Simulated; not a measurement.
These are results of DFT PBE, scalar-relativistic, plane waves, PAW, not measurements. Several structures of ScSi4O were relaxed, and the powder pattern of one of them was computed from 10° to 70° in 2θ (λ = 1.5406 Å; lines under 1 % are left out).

Cu Kα1 powder pattern (kinematic, no thermal factors).
```json
{"2θ (°)": "19.39", "relative intensity": "10"}
{"2θ (°)": "26.16", "relative intensity": "7"}
{"2θ (°)": "30.75", "relative intensity": "50"}
{"2θ (°)": "31.17", "relative intensity": "87"}
{"2θ (°)": "32.78", "relative intensity": "8"}
{"2θ (°)": "33.65", "relative intensity": "17"}
{"2θ (°)": "35.42", "relative intensity": "15"}
{"2θ (°)": "39.38", "relative intensity": "84"}
{"2θ (°)": "40.80", "relative intensity": "100"}
{"2θ (°)": "43.12", "relative intensity": "32"}
{"2θ (°)": "44.57", "relative intensity": "81"}
{"2θ (°)": "46.22", "relative intensity": "19"}
{"2θ (°)": "47.89", "relative intensity": "4"}
{"2θ (°)": "49.66", "relative intensity": "9"}
{"2θ (°)": "53.83", "relative intensity": "33"}
{"2θ (°)": "53.89", "relative intensity": "47"}
{"2θ (°)": "56.99", "relative intensity": "3"}
{"2θ (°)": "58.64", "relative intensity": "11"}
{"2θ (°)": "60.71", "relative intensity": "7"}
{"2θ (°)": "63.28", "relative intensity": "12"}
{"2θ (°)": "64.04", "relative intensity": "14"}
{"2θ (°)": "65.00", "relative intensity": "4"}
{"2θ (°)": "66.11", "relative intensity": "4"}
{"2θ (°)": "67.25", "relative intensity": "19"}
{"2θ (°)": "68.70", "relative intensity": "28"}
```

Task: Which structure gives it?
A.

```cif
data_structure
_symmetry_space_group_name_H-M 'P4/mmm'
_symmetry_Int_Tables_number 123
_cell_length_a 4.9762
_cell_length_b 4.9762
_cell_length_c 4.6941
_cell_angle_alpha 90.000
_cell_angle_beta 90.000
_cell_angle_gamma 90.000
_cell_volume 116.24
loop_
_atom_site_label
_atom_site_type_symbol
_atom_site_symmetry_multiplicity
_atom_site_Wyckoff_symbol
_atom_site_fract_x
_atom_site_fract_y
_atom_site_fract_z
_atom_site_occupancy
Sc1 Sc 1 b 0.00000 0.00000 0.50000 1
Si1 Si 2 e 0.00000 0.50000 0.50000 1
Si2 Si 2 f 0.00000 0.50000 0.00000 1
O1 O 1 d 0.50000 0.50000 0.50000 1
```

B.

```cif
data_structure
_symmetry_space_group_name_H-M 'P-43m'
_symmetry_Int_Tables_number 215
_cell_length_a 5.0388
_cell_length_b 5.0388
_cell_length_c 5.0388
_cell_angle_alpha 90.000
_cell_angle_beta 90.000
_cell_angle_gamma 90.000
_cell_volume 127.93
loop_
_atom_site_label
_atom_site_type_symbol
_atom_site_symmetry_multiplicity
_atom_site_Wyckoff_symbol
_atom_site_fract_x
_atom_site_fract_y
_atom_site_fract_z
_atom_site_occupancy
Sc1 Sc 1 a 0.00000 0.00000 0.00000 1
Si1 Si 4 e 0.28473 0.28473 0.28473 1
O1 O 1 b 0.50000 0.50000 0.50000 1
```

C.

```cif
data_structure
_symmetry_space_group_name_H-M 'Cmmm'
_symmetry_Int_Tables_number 65
_cell_length_a 5.0640
_cell_length_b 10.6439
_cell_length_c 3.4033
_cell_angle_alpha 90.000
_cell_angle_beta 90.000
_cell_angle_gamma 90.000
_cell_volume 183.44
loop_
_atom_site_label
_atom_site_type_symbol
_atom_site_symmetry_multiplicity
_atom_site_Wyckoff_symbol
_atom_site_fract_x
_atom_site_fract_y
_atom_site_fract_z
_atom_site_occupancy
Sc1 Sc 2 a 0.00000 0.00000 0.00000 1
Si1 Si 4 i 0.00000 0.37860 0.00000 1
Si2 Si 4 f 0.75000 0.25000 0.50000 1
O1 O 2 c 0.50000 0.00000 0.50000 1
```

D.

```cif
data_structure
_symmetry_space_group_name_H-M 'P6/mmm'
_symmetry_Int_Tables_number 191
_cell_length_a 4.8089
_cell_length_b 4.8089
_cell_length_c 4.6633
_cell_angle_alpha 90.000
_cell_angle_beta 90.000
_cell_angle_gamma 120.000
_cell_volume 93.40
loop_
_atom_site_label
_atom_site_type_symbol
_atom_site_symmetry_multiplicity
_atom_site_Wyckoff_symbol
_atom_site_fract_x
_atom_site_fract_y
_atom_site_fract_z
_atom_site_occupancy
Sc1 Sc 1 b 0.00000 0.00000 0.50000 1
Si1 Si 2 c 0.33333 0.66667 0.00000 1
Si2 Si 2 d 0.33333 0.66667 0.50000 1
O1 O 1 a 0.00000 0.00000 0.00000 1
```

Result: C. Its strongest line, at 2θ = 40.80°, has d = λ/(2 sin θ) = 2.210 Å and is the (1 3 1) reflection of the conventional Cmmm cell with a = 5.064 Å, b = 10.644 Å, c = 3.403 Å. The others have their strongest lines at 36.1° (A); 30.7° (B); 37.4° (D).

The cells needn't be stable.
